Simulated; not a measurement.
Input

```yaml
crystal:
  lattice:
    - [2.4874543748, 0.0, 0.0]
    - [-1.2437271874, 2.1541986794, 0.0]
    - [0.0, 0.0, 8.1443263104]
  atoms:
    - { symbol: Ni, position: [1.0, 1.0, 1.0], spin: -0.676 }
    - { symbol: Ni, position: [1.0, 1.0, 0.5], spin: -0.676 }
    - { symbol: Ni, position: [0.3333333333, 0.6666666667, 0.25], spin: -0.688 }
    - { symbol: Ni, position: [0.6666666667, 0.3333333333, 0.75], spin: -0.688 }
hamiltonian:
  xc: pbe
  pseudopotentials:
    kind: paw
    paw:
      Ni: "pseudopotentials/Ni.paw"
basis:
  ecutwfc: 420
  fft_grid_basis: typed
kpoints:
  mp_grid: { grid: [19, 19, 5], shift: [0, 0, 0] }
magnetization:
  spin_polarized: true
scf:
  occupations: { method: fermi_dirac, width: 0.05 }
```

Output

```
Engine: dft, x86_64-unknown-linux-gnu
Pseudopotentials: kind: paw
Pseudopotential: Ni, paw, valence charge 18, recommended cutoff 420 eV (normal) 
Functional definition: PBE
  parameter kappa = 0.804
  parameter beta = 0.06672455060314922
  exchange = pbe_x(kappa = kappa, mu = beta*pi^2/3)
  correlation = pbe_c(beta = beta)
Crystal: 4 atoms, lattice volume = 43.641 Å³
Basis set: ecut = 420 eV, 825 PW (Γ)
Bands: 45, of which v1, the nominal top of the filled ones, is band 36 counted from 1 (35 counted from 0)
Symmetry: 24 space group operations
Space group: P63/mmc (ITA 194), of the structure as read, at distance tolerance 3.5e-5 Å
Magnetic group: BNS 194.263 (UNI 1493), of the structure as read, at distance tolerance 3.5e-5 Å
k-points: 120 of 1805
Non-local potential: Ni, projectors of the file, l = 0: 3, l = 1: 2, l = 2: 3, l = 3: 1
PAW form: soft (Blöchl's): semilocal exchange-correlation on the pseudo side does not see the compensation charge
PAW one-centre angular grid: Ni, 590 points (default); XC on 64 Gauss nodes
Initial density: superposition of atomic densities (chi_scale 0.1, normalization cell)
Starting moments: Σ|m| = 2.728 μB on 4 of 4 sites
Initial wavefunctions: pseudopotential atomic-orbital guess
Functional: x = pbe(κ = 0.804, μ = 0.2195149727645171), c = pbe(β = 0.06672455060314922)
iter 1 solved again at ethr=2.63e-3 eV; its pass at ethr=3.10e-3 eV (dr2=1.90e0 eV) is discarded
SCF iter   1: F=—  HF=-23355.746404 eV  |F-HF|=—  |Δ(HF+E_count)|=         —  Δρ=8.67e-2 (↑8.67e-2 ↓1.21e-2)  dr2=1.90e0  dr2_m=8.29e-1  M=-3.366 μB ∫|m|=3.551 μB  β_m=0.30  ethr=2.63e-3  ⟨swp⟩=1.4  Hψ=47350  notcnv=0
Mixer restart at iter 1: flushing history
spin=Collinear: Kerker preconditioning applied to the charge; magnetization (m = ρ↑ − ρ↓) channel mixes plain (no charge-response kernel on spin).
SCF iter   2: F=—  HF=-23355.531887 eV  |F-HF|=—  |Δ(HF+E_count)|=   2.15e-1  Δρ=3.07e-2 (↑2.03e-2 ↓3.07e-2)  dr2=5.17e-2  dr2_m=2.17e-1  M=-3.084 μB ∫|m|=3.320 μB  β_m=0.34  ethr=2.63e-3  ⟨swp⟩=2.0  Hψ=16549  notcnv=0
SCF iter   3: F=—  HF=-23356.858560 eV  |F-HF|=—  |Δ(HF+E_count)|=    1.33e0  Δρ=2.36e-2 (↑7.82e-3 ↓2.36e-2)  dr2=1.02e-1  dr2_m=5.79e-2  M=-2.962 μB ∫|m|=3.234 μB  β_m=0.61  ethr=7.18e-5  ⟨swp⟩=2.3  Hψ=20126  notcnv=0  defer=383
SCF iter   4: F=—  HF=-23358.649325 eV  |F-HF|=—  |Δ(HF+E_count)|=    1.79e0  Δρ=2.27e-2 (↑2.27e-2 ↓1.24e-2)  dr2=3.13e-1  dr2_m=1.43e-2  M=-2.684 μB ∫|m|=3.029 μB  β_m=0.80  ethr=7.18e-5  ⟨swp⟩=2.7  Hψ=20811  notcnv=0  defer=410
SCF iter   5: F=—  HF=-23358.854490 eV  |F-HF|=—  |Δ(HF+E_count)|=   2.05e-1  Δρ=4.83e-3 (↑4.83e-3 ↓2.43e-3)  dr2=1.63e-2  dr2_m=8.60e-4  M=-2.600 μB ∫|m|=2.962 μB  β_m=0.88  ethr=7.18e-5  ⟨swp⟩=2.1  Hψ=19902  notcnv=0  defer=463
SCF iter   6: F=—  HF=-23358.863495 eV  |F-HF|=—  |Δ(HF+E_count)|=   9.01e-3  Δρ=5.17e-3 (↑5.17e-3 ↓2.51e-3)  dr2=1.67e-2  dr2_m=8.55e-4  M=-2.591 μB ∫|m|=2.957 μB  β_m=0.63  ethr=2.26e-5  ⟨swp⟩=2.0  Hψ=17886  notcnv=0  defer=474
SCF iter   7: F=—  HF=-23358.862651 eV  |F-HF|=—  |Δ(HF+E_count)|=   8.44e-4  Δρ=5.90e-4 (↑5.90e-4 ↓3.93e-4)  dr2=2.55e-4  dr2_m=3.64e-5  M=-2.589 μB ∫|m|=2.957 μB  β_m=0.82  ethr=2.26e-5  ⟨swp⟩=2.0  Hψ=16148  notcnv=0  defer=480
SCF iter   8: F=—  HF=-23358.863081 eV  |F-HF|=—  |Δ(HF+E_count)|=   4.29e-4  Δρ=2.23e-4 (↑2.23e-4 ↓1.31e-4)  dr2=3.79e-5  dr2_m=1.80e-6  M=-2.584 μB ∫|m|=2.954 μB  β_m=0.91  ethr=3.54e-7  ⟨swp⟩=2.0  Hψ=15271  notcnv=0  defer=482
SCF iter   9: F=—  HF=-23358.863077 eV  |F-HF|=—  |Δ(HF+E_count)|=   3.81e-6  Δρ=2.58e-4 (↑2.58e-4 ↓1.01e-4)  dr2=3.40e-5  dr2_m=2.99e-6  M=-2.583 μB ∫|m|=2.953 μB  β_m=0.95  ethr=5.26e-8  ⟨swp⟩=2.2  Hψ=18429  notcnv=0  defer=482
SCF iter  10: F=—  HF=-23358.863085 eV  |F-HF|=—  |Δ(HF+E_count)|=   8.04e-6  Δρ=1.26e-4 (↑1.26e-4 ↓4.75e-5)  dr2=7.22e-6  dr2_m=8.13e-7  M=-2.584 μB ∫|m|=2.953 μB  β_m=0.98  ethr=4.72e-8  ⟨swp⟩=2.4  Hψ=14392  notcnv=0  defer=482
SCF iter  11: F=—  HF=-23358.863085 eV  |F-HF|=—  |Δ(HF+E_count)|=   2.50e-7  Δρ=6.96e-5 (↑6.96e-5 ↓2.10e-5)  dr2=2.30e-6  dr2_m=2.72e-7  M=-2.584 μB ∫|m|=2.953 μB  β_m=0.99  ethr=1.00e-8  ⟨swp⟩=1.9  Hψ=13039  notcnv=0  defer=482
SCF iter  12: F=—  HF=-23358.863085 eV  |F-HF|=—  |Δ(HF+E_count)|=   1.71e-7  Δρ=2.28e-5 (↑2.28e-5 ↓7.82e-6)  dr2=2.17e-7  dr2_m=3.34e-8  M=-2.584 μB ∫|m|=2.953 μB  β_m=0.99  ethr=3.20e-9  ⟨swp⟩=1.9  Hψ=12777  notcnv=0  defer=482
SCF iter  13: F=—  HF=-23358.863085 eV  |F-HF|=—  |Δ(HF+E_count)|=   4.56e-9  Δρ=8.09e-6 (↑8.09e-6 ↓9.10e-7)  dr2=1.77e-8  dr2_m=6.97e-9  M=-2.584 μB ∫|m|=2.954 μB  β_m=1.00  ethr=3.02e-10  ⟨swp⟩=2.0  Hψ=15204  notcnv=0  defer=482
SCF iter  14: F=-23358.863085 eV  HF=-23358.863085 eV  |F-HF|=3.31e-9  |Δ(HF+E_count)|=   2.38e-9  Δρ=2.36e-6 (↑2.36e-6 ↓1.04e-6)  dr2=3.37e-9  dr2_m=2.47e-10  M=-2.584 μB ∫|m|=2.954 μB  ethr=2.46e-11  ⟨swp⟩=1.6  Hψ=27172  notcnv=0
SCF 1 converged in 14 iterations: F = -23358.863085 eV  dr2 = 3.37e-9
SCF converged after 14 iterations
Magnetization: -2.5837 μB (34.7081 up, 37.2919 down)
Absolute magnetization: 2.9567 μB (∫|ρ↑−ρ↓|, with the PAW one-centre terms)
Spin contamination: 0.0302 ħ² per cell (⟨S²⟩ above its minimum at these occupations)
Per-site moments (μB) at R_I (Å): [(-0.680286596306613, 1.0260749296213045), (-0.6802865963066125, 1.0260749296213045), (-0.6906211098038891, 1.0260749296213045), (-0.6906211098038894, 1.0260749296213045)]
Free energy (F): -23358.863085 eV
Harris-Foulkes:  -23358.863085 eV  (|F-HF|=3.31e-9)
Internal energy: -23358.802787 eV  (E = F + TS)
E sigma→0 (E₀):  -23358.832936 eV
Entropy (-TS):   -0.060297 eV (-15.074 meV/atom)
Fermi energy:    18.135329 eV
--- Per-component energies (eV) ---
  E_band       = -1140.868494
  E_kinetic    = 1128.235125
  E_local      = -13767.551208  (includes V_loc(G=0)·N_el)
  E_nonlocal   = 2542.506400
  E_hartree    = 5746.836365
  E_xc         = -339.079605
  E_vxc        = -437.235302  (∫ρ·V_xc dr)
  E_paw        = -6518.742638  (= ΣΔE_a)
  E_vpaw       = -2100.493063  (= ΣTr[D̂ρ^β])
  E_aug_tail   = 0.002077  (compensation charges beyond the density's cutoff)
  E_ewald      = -12151.009302
  E_smearing   = -0.060297  (= −TS)
  E_closure    = 0.000000  (closes the sum)
  Σ components = -23358.863085   (vs F -23358.863085, Δ=0.00e0)
```

Launched by

```sh
dft run input.yaml --threads 1 --pin off --max-ram 3584MiB --backend cpu --events-out ev --progress --plain --runs-dir out
```

On 1 thread of Intel(R) Xeon(R) Platinum 8259CL CPU @ 2.50GHz (Skylake/Cascade Lake) (shared host) this took about 47 s of wall time and 47 s of CPU time.
